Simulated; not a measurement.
**CsTaF$_{6}$: settings compared**

Input:

```yaml
crystal:
  lattice:
    - [3.951071, 2.281153, 2.73317]
    - [-3.951071, 2.281153, 2.73317]
    - [0.0, -4.562306, 2.73317]
  atoms:
    - { symbol: Cs, position: [0.0, 0.0, 0.0] }
    - { symbol: F, position: [0.208, 0.5809, 0.3068] }
    - { symbol: F, position: [0.3068, 0.208, 0.5809] }
    - { symbol: F, position: [0.5809, 0.3068, 0.208] }
    - { symbol: F, position: [0.792, 0.4191, 0.6932] }
    - { symbol: F, position: [0.6932, 0.792, 0.4191] }
    - { symbol: F, position: [0.4191, 0.6932, 0.792] }
    - { symbol: Ta, position: [0.5, 0.5, 0.5] }
  symmetry: { tolerance: 0.0003 }
kpoints:
  mp_grid: { grid: [4, 4, 4], shift: [0, 0, 0] }
magnetization:
  spin_polarized: false
scf:
  occupations: { method: cold, width: 0.153 }
hamiltonian:
  pseudopotentials: { kind: paw }
  xc: pbe
basis:
  ecutwfc: 420
output:
  forces: true
  stress: true
  eigenvalues: true
```

Launch command:

```bash
dft run input.yaml --threads 1 --pin off --max-ram 2560MiB --backend cpu --events-out ev --progress --plain --runs-dir out
```

Origin of the cell: a known structure type with other elements, at an estimated volume, so it need not be a known compound.

Output of this run (shortened):

```
SCF iter   1: F=—  HF=-20462.778383 eV  Δρ=8.95e-4  dr2=6.47e-4
SCF iter   2: F=—  HF=-20462.779619 eV  S|Δr|=    0.00e0  Δρ=5.50e-4  dr2=1.91e-4
SCF iter   3: F=—  HF=-20462.779793 eV  S|Δr|=    0.00e0  Δρ=2.42e-4  dr2=3.36e-5
SCF iter   4: F=—  HF=-20462.780057 eV  S|Δr|=    0.00e0  Δρ=8.92e-5  dr2=6.72e-6
SCF iter   5: F=—  HF=-20462.780071 eV  S|Δr|=    0.00e0  Δρ=2.26e-5  dr2=5.35e-7
SCF iter   6: F=-20462.780072 eV  HF=-20462.780072 eV  S|Δr|=    0.00e0  Δρ=3.53e-6  dr2=1.37e-8
SCF 1 converged in 6 iterations: F = -20462.780072 eV  dr2 = 1.37e-8
SCF converged after 6 iterations
Stability not checked: this state was not tested for a lower state beside it, because cold or Methfessel-Paxton smearing, or corrected tetrahedra, fill the levels in a way that the test cannot read (fill_not_monotonic; […]
Free energy (F): -20462.780072 eV
Harris-Foulkes:  -20462.780072 eV  (|F-HF|=3.04e-9)
Internal energy: -20462.780072 eV  (E = F + TS)
E sigma→0 (E₀):  -20462.780072 eV
Fermi energy:    3.839062 eV
--- Per-component energies (eV) ---
  E_band       = -642.535528
  E_kinetic    = 1745.174777
  E_local      = -6266.105126  (includes V_loc(G=0)·N_el)
  E_nonlocal   = 485.152960
  E_hartree    = 2433.306499
  E_xc         = -870.759507
  E_vxc        = -942.772150  (∫ρ·V_xc dr)
  E_paw        = -14667.109747  (= ΣΔE_a)
  E_vpaw       = -530.616233  (= ΣTr[D̂ρ^β])
  E_aug_tail   = 0.012638  (compensation charges beyond the density's cutoff)
  E_ewald      = -3322.452566
  E_smearing   = 0.000000  (= −TS)
  Σ components = -20462.780072   (vs F -20462.780072, Δ=0.00e0)
--- Forces (eV/Å), atoms counted from 1 ---
  atom   1  Cs     0.000000     0.000000     0.000000
  atom   2  F     -0.957108     0.262280    -0.713474
  atom   3  F      0.251413    -0.960020    -0.713474
  atom   4  F      0.705695     0.697740    -0.713474
  atom   5  F      0.957108    -0.262280     0.713474
  atom   6  F     -0.251413     0.960020     0.713474
  atom   7  F     -0.705695    -0.697740     0.713474
  atom   8  Ta     0.000000     0.000000     0.000000
  max |Σ_I F_I| component: 4.44e-16 eV/Å
--- Stress (GPa, compression-positive) ---
        6.055015      -0.000000      -0.000000
        0.000000       6.055015       0.000000
       -0.000000       0.000000       6.112493
  P = ⅓ Tr σ = 6.0742 GPa (60.742 kbar)
```

The same input was run again with these changes:

1. `scf.convergence.dr2_threshold` default → 0.0001
2. `scf.occupations.width` 0.153 → default; `scf.occupations.method` cold → tetrahedron
3. `scf.eigensolver.kind` default → davidson; `basis.precision` default → f64; `scf.mixing.preconditioner` default → local_kerker
4. `scf.algorithm` default → direct_min

| run | end | SCF iterations | P (GPa) | max force component (eV/Å) | moment (μB) | ΔE(σ→0) (meV/atom) |
| --- | --- | --- | --- | --- | --- | --- |
| base | converged | 6 | 6.07 | 0.960 | – | 0 |
| 1 | converged | 5 | 6.07 | 0.960 | – | 0.00 |
| 2 | converged | 6 | 6.07 | 0.960 | – | 0.00 |
| 3 | converged | 6 | 6.07 | 0.960 | – | 0.00 |
| 4 | converged | 7 | 6.07 | 0.960 | – | 0.00 |

Energies are compared only where functional, datasets, charge and starting cell are the same.

Caveats of the base run: no spin-orbit coupling, though heavy elements are present; wide smearing.

Run 1: the SCF threshold is loose for forces.
Run 2: forces and stress under tetrahedra may miss the slope of the energy.

The base run took 5.2 s on 1 thread of Intel(R) Xeon(R) Platinum 8488C (Sapphire Rapids), on a shared host, peak memory 0.47 GiB, from the program's own first density.
